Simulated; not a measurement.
## Sb started on a Ge site in diamond Ge, 128 atoms, charge −1

All numbers come from an electronic-structure code (PAW, plane waves, no spin–orbit coupling) at the single k point (¼, ¼, ¼) without its symmetry partners. The atoms were relaxed with PBEsol in a fixed cell; other functionals are single points on those atoms unless said otherwise. The valence top and gap of the host come from its small cell on a dense mesh, with the band extrema sought between the mesh points, lined up by the mean potential, PBEsol gap 0.00 eV, r²SCAN gap 0.35 eV. The charge correction uses an assumed dielectric constant of 16.0.

Relaxed structure:

```xyz
128
Lattice="0.0000 11.3512 11.3512 11.3512 0.0000 11.3512 11.3512 11.3512 0.0000" Properties=species:S:1:pos:R:3 pbc="T T T"
Ge   22.6983   22.6994   22.6988
Ge   11.3517    5.6708   17.0212
Ge    5.6712    0.0021    5.6719
Ge   17.0215    5.6729   11.3508
Ge    5.6653    5.6685    5.6690
Ge   17.0224   17.0244   11.3445
Ge    5.6708   11.3440    5.6736
Ge    5.6573   11.3450   11.3472
Ge   11.3387    5.6764    5.6749
Ge   11.3444    5.6604   11.3454
Ge   11.3438   11.3466    5.6594
Ge   11.3456   11.3466   17.0332
Ge   11.3442   17.0314   11.3479
Ge   17.0331   11.3456   11.3450
Ge   17.0230   17.0226   17.0246
Ge    1.4193    1.4224    1.4259
Ge    1.4174    7.1002    7.1023
Ge    7.1004    1.4226    7.1006
Ge    7.0989    7.0986    1.4236
Ge    7.0939    7.0950    7.0937
Ge    7.0883    7.0894   12.7829
Ge    7.0877   12.7795    7.0925
Ge    7.0824   12.7720   12.7708
Ge   12.7832    7.0877    7.0906
Ge   12.7693    7.0830   12.7733
Ge   12.7692   12.7722    7.0838
Ge   12.8840   12.8810   12.8830
Ge   12.7744   12.7773   18.4516
Ge   12.7739   18.4546   12.7729
Ge   18.4525   12.7750   12.7739
Ge   18.4472   18.4518   18.4502
Ge   14.1801    2.8326   11.3519
Ge    2.8336    2.8339    5.6649
Ge    2.8306    8.5044    5.6750
Ge   14.1818   19.8621   11.3418
Ge    8.5038    2.8360    5.6735
Ge   19.8592   14.1847   11.3445
Ge   19.8588    8.5099   11.3508
Ge    8.4983    8.5051    5.6621
Ge    8.4758    8.4784   11.3218
Ge   19.8601   19.8628   17.0275
Ge   19.8579   14.1849   17.0219
Ge    8.4770   14.2170   11.3629
Ge   14.1847   19.8624   17.0205
Ge   14.2093    8.4818   11.3645
Ge   14.2161   14.2161   11.3296
Ge   14.1833   14.1910   17.0278
Ge    4.2607    4.2585    1.4199
Ge    4.2566    4.2573    7.0965
Ge    4.2572    9.9356    7.0973
Ge    4.2546    9.9317   12.7756
Ge    9.9369    4.2571    7.0995
Ge    9.9337    4.2560   12.7747
Ge    9.9378    9.9363    1.4211
Ge    9.9346    9.9321    7.0790
Ge    9.8346    9.8345   12.8671
Ge    9.9350    9.9345   18.4551
Ge    9.9302   15.6249    7.0855
Ge    9.9379   15.6219   12.7744
Ge   15.6243    9.9322    7.0872
Ge   15.6261    9.9363   12.7715
Ge   15.6248   15.6250   12.7840
Ge   15.6164   15.6115   18.4533
Ge   14.1813   22.6964   14.1828
Ge    2.8364    5.6655    2.8341
Ge    2.8334    5.6731    8.5037
Ge   14.1830   11.3463   19.8581
Ge   19.8604   22.6985   19.8605
Ge    8.5036    5.6705    2.8358
Ge    8.5018    5.6645    8.5019
Ge   19.8628   17.0200   14.1852
Ge   19.8614   11.3456   14.1815
Ge    8.4804   11.3205    8.4788
Ge    8.4787   11.3622   14.2125
Ge   19.8615   17.0290   19.8592
Ge   14.1864   17.0175   19.8635
Ge   14.2129   11.3636    8.4791
Ge   14.2194   11.3298   14.2176
Ge   14.1838   17.0295   14.1839
Ge    4.2567    1.4185    4.2580
Ge    4.2553    7.0976    4.2607
Ge    4.2571    7.0970    9.9362
Ge    4.2515   12.7742    9.9382
Ge    9.9345    1.4206    9.9377
Ge    9.9328    7.0994    4.2576
Ge    9.9326    7.0813    9.9340
Ge    9.9300    7.0874   15.6262
Ge    9.9307   12.7763    4.2578
Ge    9.8332   12.8702    9.8357
Ge    9.9353   12.7708   15.6254
Ge    9.9321   18.4534    9.9382
Ge   15.6207    7.0893    9.9336
Ge   15.6252   12.7720    9.9366
Ge   15.6243   12.7857   15.6286
Ge   15.6124   18.4492   15.6150
Ge   22.6960   14.1842   14.1859
Ge   22.6960   19.8610   19.8649
Ge    5.6650    2.8339    2.8360
Ge    5.6732    2.8361    8.5045
Ge    5.6716    8.5029    2.8366
Ge    5.6637    8.5015    8.5026
Ge   17.0185   19.8615   14.1873
Ge    5.6677   14.1818    8.5162
Ge   11.3445   14.1817   19.8629
Ge   11.3444   19.8601   14.1837
Ge   11.3228    8.4776    8.4783
Ge   11.3611    8.4797   14.2154
Ge   11.3614   14.2157    8.4798
Ge   11.3319   14.2142   14.2192
Ge   17.0235   19.8617   19.8631
Ge   17.0273   14.1845   14.1859
Ge    1.4214    4.2593    4.2580
Ge    1.4208    9.9395    9.9347
Ge    7.0943    4.2589    4.2601
Ge    7.0963    4.2602    9.9372
Ge    7.0950    9.9404    4.2555
Ge    7.0786    9.9350    9.9337
Ge    7.0865    9.9322   15.6251
Ge    7.0868   15.6283    9.9293
Ge   12.7742    4.2558    9.9354
Ge   12.7738    9.9338    4.2571
Ge   12.8647    9.8385    9.8361
Ge   12.7711    9.9383   15.6248
Ge   12.7712   15.6256    9.9377
Ge   12.7794   15.6317   15.6268
Ge   18.4544    9.9336    9.9341
Ge   18.4496   15.6141   15.6133
Sb   11.3528   11.3579   11.3567
```

Chemical potentials μ are those of reference phases of the elements at zero temperature by the same functional (the usual solids, diamond for C, grey Sn, and the molecules H2, N2, O2, F2, Cl2, Br2 and S8).

| functional | E(defect) − E(host) − Σ nμ + q·E_VBM (eV) | monopole (eV) | alignment (eV) | formation energy at E_F = VBM (eV) | moment (μB) | wall time, shared host |
| --- | --- | --- | --- | --- | --- | --- |
| PBEsol | 0.71 | 0.09 | -0.09 | 0.71 | 0.0 | 16 s on NVIDIA GB200 (relaxation) |
| r²SCAN | 1.31 | 0.09 | -0.09 | 1.31 | 0.0 | 28 s on NVIDIA GB200 |

r²SCAN one-electron levels near the gap (the ten most localised at most), from the host's valence top, not corrected for the charge's images:

| level (eV) | spin | filling | atoms sharing it | element of the atom with most weight |
| --- | --- | --- | --- | --- |
| -0.18 | up | 1.00 | 127.3 | spread |
| -0.18 | up | 1.00 | 127.3 | spread |
| -0.18 | down | 1.00 | 127.3 | spread |
| -0.18 | down | 1.00 | 127.3 | spread |
| 0.38 | up | 1.00 | 126.7 | spread |
| 0.38 | down | 1.00 | 126.7 | spread |
| 0.63 | up | 0.00 | 126.3 | spread |
| 0.63 | down | 0.00 | 126.3 | spread |

The charge may sit partly in a band of the host, at the cell's one k point and not at the band edge; then the formation energy is too high and the charge correction doesn't apply as it stands.

One k point and a cell of this size can leave errors of several tenths of an eV in such numbers.

Antimony remains on the substitutional site, with its four germanium neighbours pushed outward in a nearly regular tetrahedron, as expected for a larger atom that keeps four bonds. A group 15 atom brings one electron more than these bonds need, and the negative charge adds another. Both occupy, as a spin pair, a state at 0.38 eV spread over 126.7 atoms, which accounts for the zero moment. This suggests a positively charged donor core with two electrons in conduction-like states rather than a true acceptor state of antimony.

That picture agrees with the known behaviour of antimony as a shallow donor in germanium, where strong screening and light carriers make the bound orbital far larger than the atomic spacing. The rise in formation energy from 0.71 eV with PBEsol to 1.31 eV with r²SCAN probably reflects in part the wider gap, which raises the cost of both band electrons. Without the neutral and positive states, the results give neither a donor ionisation energy nor a preferred charge state.
